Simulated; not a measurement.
## In3Se2: start and end of a relaxation

This trial cell of In3Se2 was written down by chemical analogy (R-3m, No. 166). Its size is a guess.

POSCAR.start

```
In Se
1.0
     2.02500    1.16913    8.90000
    -2.02500    1.16913    8.90000
     0.00000   -2.33827    8.90000
In Se
3 2
Direct
  0.78800 0.78800 0.78800
  0.21200 0.21200 0.21200
  0.00000 0.00000 0.00000
  0.40000 0.40000 0.40000
  0.60000 0.60000 0.60000
```

Method: DFT PBE, scalar-relativistic, plane waves, PAW. Cutoff 420 eV, Gaussian smearing, Γ-centred meshes. Cell and atoms relax first on a coarse mesh, the cell is then made exact in the group found at 0.06 to 0.08 Å, and last on a converged mesh; the steps can't lower the symmetry of their start. No spin polarisation.

POSCAR.end

```
In Se
1.0
     2.08390    1.20314    9.30833
    -2.08390    1.20314    9.30833
     0.00000   -2.40628    9.30833
In Se
3 2
Direct
  0.79417 0.79417 0.79417
  0.20583 0.20583 0.20583
  0.00000 0.00000 0.00000
  0.40569 0.40569 0.40569
  0.59431 0.59431 0.59431
```

The symmetry stays R-3m (No. 166). The end has the anti-tetradymite type. The volume per atom grows by 10.8 %, from 25.3 to 28.0 Å³. The shortest distance goes from 2.76 Å (In–Se) to 2.86 Å (In–Se).

```json
{
  "Volume per atom": "28.01 Å³",
  "Density": "5.96 g/cm³",
  "Formation energy": "−0.39 eV/atom",
  "Gap on the 12×12×12 mesh of the 5-atom cell": "0 eV (a metal)"
}
```

Formation energies are uncorrected and refer to the elements' standard structures at the same level. It lies below the elements, which doesn't yet make it stable against other compounds or structures.

The last run used Gaussian smearing of 0.10 eV. An odd number of electrons in the primitive cell allows no gap without spin; a larger cell or a magnetic state could open one. The reference form of Se is held partly by dispersion forces, which this level lacks. A structure relaxed within its symmetry needn't be a true minimum.

Timing: of two of the runs behind this (PBE cell relaxation; inputs of 5 atoms), the shorter took 31 s of wall time and the longer 9.4 min, on one thread of Arm Neoverse V1. Launch command: `dft run input.yaml --threads 1 --pin off --max-ram 2560MiB --backend cpu --events-out ev --progress --plain --runs-dir out`. The hosts were shared, so the times are rough. The program was a development build.
